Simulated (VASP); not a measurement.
System: TbO2, 6 atoms in the cell.

```
Tb O
1.0
     3.69110    0.00000    0.00000
     0.00000    3.69110    0.00000
     0.00000    0.00000    5.22000
Tb O
2 4
Direct
  0.00000 0.00000 0.00000
  0.50000 0.50000 0.50000
  0.00000 0.50000 0.25000
  0.50000 0.00000 0.25000
  0.00000 0.50000 0.75000
  0.50000 0.00000 0.75000
```

All numbers below come from r²SCAN, plane waves, standard recommended PAW potentials, 4f in the valence (VASP 6.6.1).

Cutoff 520 eV; orbitals from an earlier step on the same cell; potentials Tb O; PREC = Accurate; k-mesh 4×4×3 Γ-centred; Fermi–Dirac smearing of 0.05 eV; starting moments Tb1 7, Tb2 -7 μB; no spin–orbit coupling.

How large is the gap on this mesh, is it direct, and where do the band edges lie (fractions of the reciprocal vectors of this cell)?

0.46 eV, indirect from (0.500, 0.500, 0.000) to (0.500, 0.500, 0.333); the smallest direct gap is 0.53 eV.

List the levels near the gap for spin up at (0.000, 0.000, 0.000), (0.500, 0.000, 0.000), (0.250, 0.250, 0.000), (0.500, 0.500, 0.000), (0.500, 0.500, 0.333), in eV from the top of the valence band (v1 is the highest filled band, c1 the lowest empty one).


```csv
k,v4,v3,v2,v1,c1,c2,c3
"(0.000, 0.000, 0.000)",-0.91,-0.91,-0.91,-0.73,0.92,1.00,1.00
"(0.500, 0.000, 0.000)",-2.11,-1.64,-0.74,-0.46,0.54,0.68,0.82
"(0.250, 0.250, 0.000)",-1.14,-0.78,-0.76,-0.75,0.60,0.85,0.87
"(0.500, 0.500, 0.000)",-1.29,-1.17,-1.17,0.00,0.53,0.56,0.56
"(0.500, 0.500, 0.333)",-1.30,-1.26,-1.05,-0.14,0.46,0.56,0.56
```

List the levels near the gap for spin down at (0.000, 0.000, 0.000), (0.500, 0.000, 0.000), (0.250, 0.250, 0.000), (0.500, 0.500, 0.000), (0.500, 0.500, 0.333), in eV from the top of the valence band (v1 is the highest filled band, c1 the lowest empty one).


| k | v4 | v3 | v2 | v1 | c1 | c2 | c3 |
| --- | --- | --- | --- | --- | --- | --- | --- |
| (0.000, 0.000, 0.000) | -0.91 | -0.91 | -0.91 | -0.73 | 0.92 | 1.00 | 1.00 |
| (0.500, 0.000, 0.000) | -2.11 | -1.64 | -0.74 | -0.46 | 0.54 | 0.68 | 0.82 |
| (0.250, 0.250, 0.000) | -1.14 | -0.78 | -0.76 | -0.75 | 0.60 | 0.85 | 0.87 |
| (0.500, 0.500, 0.000) | -1.29 | -1.17 | -1.17 | 0.00 | 0.53 | 0.56 | 0.56 |
| (0.500, 0.500, 0.333) | -1.30 | -1.26 | -1.05 | -0.14 | 0.46 | 0.56 | 0.56 |

A gap read on the mesh is an upper bound of this method's gap, since the mesh can miss a band edge. The k-mesh is modest, so these values aren't fully converged in k. Spin–orbit coupling is left out; with heavy elements it can shift the gap and split levels by tenths of an eV. With an open f shell the self-consistent state may not be the lowest one. Potentials made with PBE were used with another functional. Semilocal functionals give gaps that mostly lie well below measured ones.

Timing: the VASP run behind this (6 atoms in its input) took 3.3 min of wall time on one MPI rank (processor not recorded). Command: `vasp_std`. The host was shared with other jobs.
